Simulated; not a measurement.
An input:

```yaml
crystal:
  lattice:
    - [-2.0674523021, 2.4103901544, 1.2920030741]
    - [2.4103901544, -2.0674523021, 1.2920030741]
    - [2.5007709494, 2.5007709494, -0.6639117695]
  atoms:
    - { symbol: Pt, position: [0.0159211942, 0.9840788058, 0.0] }
    - { symbol: Pt, position: [0.7340788058, 0.2659211942, 0.5] }
hamiltonian:
  xc: rpbe
  pseudopotentials:
    kind: paw
    paw:
      Pt: "pseudopotentials/Pt.paw"
basis:
  ecutwfc: 420
  fft_grid_basis: typed
kpoints:
  mp_grid: { grid: [14, 14, 10], shift: [0, 0, 0] }
magnetization:
  spin_polarized: false
scf:
  occupations: { method: fermi_dirac, width: 0.1 }
  lower_state_search: "off"
output:
  stress: true
```

and its output:

```
Warning: 4 symmetry operations that the atoms keep within the bar at which the run's group was sought (crystal.symmetry.tolerance 1.0e-5, or twice it) were not taken beside the 4 unitary ones that the detection took (of a slab, those that keep its plane). If the more symmetric cell is meant, write the vectors of crystal.lattice to more decimals, or, with the positions in fractional coordinates, give it by lengths and angles (which lays the cell in the standard orientation, to which the deck's other Cartesian keys then refer), with the lengths that are meant to be equal typed equal, the angles likewise, and each angle that the symmetry fixes typed at its exact value (of a frozen-density pass: in the run whose state it reads). The detection then takes those 4 too, where the atoms keep them as a group. The lattice (crystal.lattice as typed, or as saved on a frozen-density pass laid at its state's geometry) misses each of them by more than the tolerance, the farthest off changing a squared length by the fraction 7.1e-5. The run does not impose them: its cell is that one, or, where this deck is also told that its lattice was moved onto its group, that cell laid onto the operations that were taken. If the cell is strained on purpose, what lies past the tolerance is rightly left out.
Engine: dft, x86_64-unknown-linux-gnu
Pseudopotentials: kind: paw
Pseudopotential: Pt, paw, valence charge 18, recommended cutoff 420 eV (normal) 
Functional definition: RPBE
  parameter kappa = 0.804
  parameter beta = 0.06672455060314922
  exchange = rpbe_x(kappa = kappa, mu = beta*pi^2/3)
  correlation = pbe_c(beta = beta)
Crystal: 2 atoms, lattice volume = 29.955 Å³
Basis set: ecut = 420 eV, 595 PW (Γ)
Bands: 22, of which v1, the nominal top of the filled ones, is band 18 counted from 1 (17 counted from 0)
Symmetry: 4 space group operations
Space group: C2/c (ITA 15), of the structure as read, at distance tolerance 3.1e-5 Å
k-points: 534 of 1960
Non-local potential: Pt, projectors of the file, l = 0: 3, l = 1: 2, l = 2: 2, l = 3: 1
PAW form: soft (Blöchl's): semilocal exchange-correlation on the pseudo side does not see the compensation charge
PAW frozen core: Pt, regenerated for the run's functional, and the local potential with it (the file was generated under x = pbe(κ = 0.804, μ = 0.2195149727645171), c = pbe(β = 0.06672455060314922))
PAW one-centre angular grid: Pt, 590 points (default); XC on 64 Gauss nodes
Initial density: superposition of atomic densities (neutral atoms: chi_scale 0, normalization atom), corrected by the library's trained network
Initial wavefunctions: pseudopotential atomic-orbital guess
Functional: x = rpbe, c = pbe(β = 0.06672455060314922)
SCF iter   1: F=—  HF=-25072.927412 eV  |F-HF|=—  |Δ(HF+E_count)|=         —  Δρ=1.03e-2  dr2=7.23e-3  ethr=1.77e-3  ⟨swp⟩=5.0  Hψ=45916  notcnv=0
SCF iter   2: F=—  HF=-25072.930274 eV  |F-HF|=—  |Δ(HF+E_count)|=   2.86e-3  Δρ=5.83e-3  dr2=2.51e-3  ethr=2.01e-5  ⟨swp⟩=2.0  Hψ=19817  notcnv=0
SCF iter   3: F=—  HF=-25072.930923 eV  |F-HF|=—  |Δ(HF+E_count)|=   6.48e-4  Δρ=4.62e-4  dr2=2.89e-5  ethr=6.98e-6  ⟨swp⟩=2.6  Hψ=16883  notcnv=0
SCF iter   4: F=—  HF=-25072.930928 eV  |F-HF|=—  |Δ(HF+E_count)|=   4.92e-6  Δρ=8.74e-5  dr2=1.41e-6  ethr=8.03e-8  ⟨swp⟩=2.6  Hψ=18845  notcnv=0
iter 5 did not close the SCF: its close was put off for the readings that it lacked (scf_convergence_deferred on its scf_iter line)
SCF iter   5: F=-25072.930928 eV  HF=-25072.930928 eV  |F-HF|=5.07e-9  |Δ(HF+E_count)|=   3.23e-7  Δρ=2.02e-5  dr2=9.69e-8  ethr=3.91e-9  ⟨swp⟩=2.5  Hψ=17094  notcnv=0
SCF iter   6: F=-25072.930928 eV  HF=-25072.930928 eV  |F-HF|=4.55e-10  |Δ(HF+E_count)|=   1.31e-8  Δρ=4.67e-6  dr2=5.50e-9  ethr=2.69e-10  ⟨swp⟩=2.6  Hψ=41325  notcnv=0
SCF 1 converged in 6 iterations: F = -25072.930928 eV  dr2 = 5.50e-9
SCF converged after 6 iterations
Free energy (F): -25072.930928 eV
Harris-Foulkes:  -25072.930928 eV  (|F-HF|=4.55e-10)
Internal energy: -25072.870176 eV  (E = F + TS)
E sigma→0 (E₀):  -25072.900552 eV
Entropy (-TS):   -0.060752 eV (-30.376 meV/atom)
Fermi energy:    23.910370 eV
--- Per-component energies (eV) ---
  E_band       = -252.926048
  E_kinetic    = 1282.904076
  E_local      = -3006.991523  (includes V_loc(G=0)·N_el)
  E_nonlocal   = 398.082418
  E_hartree    = 1129.756666
  E_xc         = -526.808631
  E_vxc        = -609.278314  (∫ρ·V_xc dr)
  E_paw        = -18936.096570  (= ΣΔE_a)
  E_vpaw       = -577.155840  (= ΣTr[D̂ρ^β])
  E_aug_tail   = 0.000422  (compensation charges beyond the density's cutoff)
  E_ewald      = -5413.642392
  E_core_change = -0.074643  (= ΣΔE_core)
  E_smearing   = -0.060752  (= −TS)
  E_closure    = 0.000000  (closes the sum)
  Σ components = -25072.930928   (vs F -25072.930928, Δ=0.00e0)
--- Stress (GPa, compression-positive) ---
       36.249328       2.958215      -0.243247
        2.958215      36.249328      -0.243247
       -0.243247      -0.243247      37.421841
  P = ⅓ Tr σ = 36.6402 GPa (366.402 kbar)
```

Command:

```sh
dft run input.yaml --threads 2 --pin off --max-ram 5120MiB --backend cpu --events-out ev --progress --plain --runs-dir out
```

On 2 threads of AMD EPYC 7R13 Processor (Zen 3) (shared host) this took about 5.2 s of wall time and 10 s of CPU time.
